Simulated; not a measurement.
In started on a Ge site in diamond Ge, 128 atoms, charge 0

All numbers come from an electronic-structure code (PAW, plane waves, no spin–orbit coupling) at the single k point (¼, ¼, ¼) without its symmetry partners. The atoms were relaxed with PBEsol in a fixed cell; other functionals are single points on those atoms unless said otherwise. The valence top and gap of the host come from its small cell on a dense mesh, with the band extrema sought between the mesh points, lined up by the mean potential, PBEsol gap 0.00 eV, r²SCAN gap 0.35 eV.

Cell: a = 16.053 Å, b = 16.053 Å, c = 16.053 Å, α = 60.00°, β = 60.00°, γ = 60.00°.

Nearest atoms after relaxation, from the placed atom (for vacancies from the middle of the vacant sites): Ge at 2.55 Å, Ge at 2.55 Å, Ge at 2.55 Å, Ge at 2.56 Å.

Chemical potentials μ are those of reference phases of the elements at zero temperature by the same functional (the usual solids, diamond for C, grey Sn, and the molecules H2, N2, O2, F2, Cl2, Br2 and S8).

| functional | E(defect) − E(host) − Σ nμ + q·E_VBM (eV) | monopole (eV) | alignment (eV) | formation energy at E_F = VBM (eV) | moment (μB) | wall time, shared host |
| --- | --- | --- | --- | --- | --- | --- |
| PBEsol | 0.65 | 0.00 | 0.00 | 0.65 | 0.0 | 15 s on NVIDIA GB200 (relaxation) |

**Question.** Estimate the formation energy and moment that r²SCAN gives on these atoms.

**Answer.** 0.66 eV at E_F = VBM, moment 0.7 μB.

r²SCAN one-electron levels near the gap (the ten most localised at most), from the host's valence top:

```tsv
level (eV)	spin	filling	atoms sharing it	element of the atom with most weight
-0.02	down	0.89	97.4	spread
-0.02	up	0.93	99.1	spread
-0.02	up	0.90	101.3	spread
0.01	down	0.28	94.7	spread
0.50	down	0.00	121.7	spread
0.50	up	0.00	121.8	spread
```

One k point and a cell of this size can leave errors of several tenths of an eV in such numbers.
